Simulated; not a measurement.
## Calculated field gradients at the nuclei for Si₂Mo under strain

The cell is an entry of the Crystallography Open Database (COD), relaxed with PBE at fixed cell and then changed (z compressed by 1 %, ions relaxed).

```
CELL_PARAMETERS angstrom
-1.60000 1.60000 3.89120
1.60000 -1.60000 3.89120
1.60000 1.60000 -3.89120
ATOMIC_POSITIONS crystal
Si 0.33478 0.33478 0.00000
Si 0.66522 0.66522 0.00000
Mo 0.00000 0.00000 0.00000
```

Atom numbers follow the list; atoms alike are taken as one site, whose name carries the number of the first.

All values are calculated (DFT, PBE, plane waves and PAW, scalar-relativistic, 420 eV cutoff, Γ-centred 20×20×20 k-points, Fermi–Dirac smearing 0.05 eV), not measured.

V_zz is the principal component of the electric field gradient with the largest magnitude, η = (V_xx − V_yy)/V_zz and C_Q = eQV_zz/h. Directions are in the Cartesian axes of the cell vectors above, for the atom listed; none is given where the gradient is under 0.02 or η is above 0.95.

```csv
site,first atom,first shell,V_zz (10²¹ V/m²),η,"direction of V_zz (x, y, z)"
Si,1,"5 Si at 2.57–2.62 Å, 5 Mo at 2.60–2.61 Å",-1.29,0.00,0.00 0.00 1.00
Mo,3,10 Si at 2.60–2.61 Å,-7.16,0.00,0.00 0.00 1.00
```

An axis of threefold or higher order runs through Si and Mo, so V_zz lies along it and η is zero.

With no gap above 0.1 eV, as in a metal, the gradients can converge slowly in k. Without spin–orbit coupling (the program notes it for Mo) the gradients can shift by some per cent, and by up to a factor of two, as the program warns.

The run behind this (3 atoms in its input) needed 41 s of wall time on one thread of Arm Neoverse V1, with a peak memory of 0.68 GiB. The command was `dft run input.yaml --threads 1 --pin off --max-ram 3072MiB --backend cpu --events-out ev --progress --plain --runs-dir out`. The host was shared, so the time is rough. The program was a development build.
